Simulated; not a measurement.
**Mg5Se2: start and end of a relaxation**

The guess for Mg5Se2 was proposed by analogy with related compounds (C2/c, No. 15). Its size is a guess.

start.cif

```cif
data_structure
_symmetry_space_group_name_H-M 'P 1'
_symmetry_Int_Tables_number 1
_cell_length_a 7.9686
_cell_length_b 7.9686
_cell_length_c 6.3600
_cell_angle_alpha 96.525
_cell_angle_beta 96.525
_cell_angle_gamma 42.374
_cell_volume 270.16
loop_
_atom_site_label
_atom_site_type_symbol
_atom_site_fract_x
_atom_site_fract_y
_atom_site_fract_z
_atom_site_occupancy
Mg1 Mg 0.42730 0.57270 0.75000 1
Mg2 Mg 0.78530 0.64010 0.31380 1
Mg3 Mg 0.35990 0.21470 0.18620 1
Mg4 Mg 0.19100 0.00060 0.42130 1
Mg5 Mg 0.99940 0.80900 0.07870 1
Mg6 Mg 0.57270 0.42730 0.25000 1
Mg7 Mg 0.64010 0.78530 0.81380 1
Mg8 Mg 0.21470 0.35990 0.68620 1
Mg9 Mg 0.00060 0.19100 0.92130 1
Mg10 Mg 0.80900 0.99940 0.57870 1
Se1 Se 0.58300 0.20500 0.92300 1
Se2 Se 0.79500 0.41700 0.57700 1
Se3 Se 0.20500 0.58300 0.42300 1
Se4 Se 0.41700 0.79500 0.07700 1
```

All numbers below come from DFT PBE, scalar-relativistic, plane waves, PAW. Cutoff 420 eV, Gaussian smearing, Γ-centred meshes. Cell and atoms relax first on a coarse mesh, the cell is then made exact in the group found at 0.06 to 0.08 Å, and last on a converged mesh; the steps can't lower the symmetry of their start. No spin polarisation.

end.cif

```cif
data_structure
_symmetry_space_group_name_H-M 'P 1'
_symmetry_Int_Tables_number 1
_cell_length_a 8.2528
_cell_length_b 8.2528
_cell_length_c 6.1804
_cell_angle_alpha 91.014
_cell_angle_beta 91.014
_cell_angle_gamma 47.961
_cell_volume 312.57
loop_
_atom_site_label
_atom_site_type_symbol
_atom_site_fract_x
_atom_site_fract_y
_atom_site_fract_z
_atom_site_occupancy
Mg1 Mg 0.35463 0.64537 0.75000 1
Mg2 Mg 0.89869 0.53380 0.22428 1
Mg3 Mg 0.46620 0.10131 0.27572 1
Mg4 Mg 0.14016 0.04690 0.40509 1
Mg5 Mg 0.95310 0.85984 0.09491 1
Mg6 Mg 0.64537 0.35463 0.25000 1
Mg7 Mg 0.53380 0.89869 0.72428 1
Mg8 Mg 0.10131 0.46620 0.77572 1
Mg9 Mg 0.04690 0.14016 0.90509 1
Mg10 Mg 0.85984 0.95310 0.59491 1
Se1 Se 0.52843 0.23758 0.89854 1
Se2 Se 0.76242 0.47157 0.60146 1
Se3 Se 0.23758 0.52843 0.39854 1
Se4 Se 0.47157 0.76242 0.10146 1
```

The symmetry stays C2/c (No. 15). The volume per atom grows by 15.7 %, from 19.3 to 22.3 Å³. The shortest distance goes from 2.53 Å (Mg–Se) to 2.76 Å (Mg–Se).

```yaml
Volume_per_atom: 22.33 Å³
Density: 2.97 g/cm³
Energy_over_the_elements: −0.48 eV/atom
Gap_on_the_6×6×6_mesh_of_the_14-atom_cell: 0 eV (a metal)
```

Energies over the elements count from the elements' standard structures at the same level, with no fitted energy shifts.

The last run used Gaussian smearing of 0.10 eV. The reference form of Se is held partly by dispersion forces, which this level lacks. Symmetry constrained the relaxation, so the result can be a saddle point. Another cell of the same search, in R-3m, lies 73 meV/atom lower, so this cell isn't the stable form at this level.

Timing: 3 of the runs behind this (PBE cell relaxation; inputs of 7 to 14 atoms) took 2 to 4.7 min of wall time each, on one thread of Intel Xeon 6975P-C (Granite Rapids). Launch command: `dft run input.yaml --threads 1 --pin off --max-ram 2560MiB --backend cpu --events-out ev --progress --plain --runs-dir out`. The hosts were shared, so the times are rough. The program was a development build.
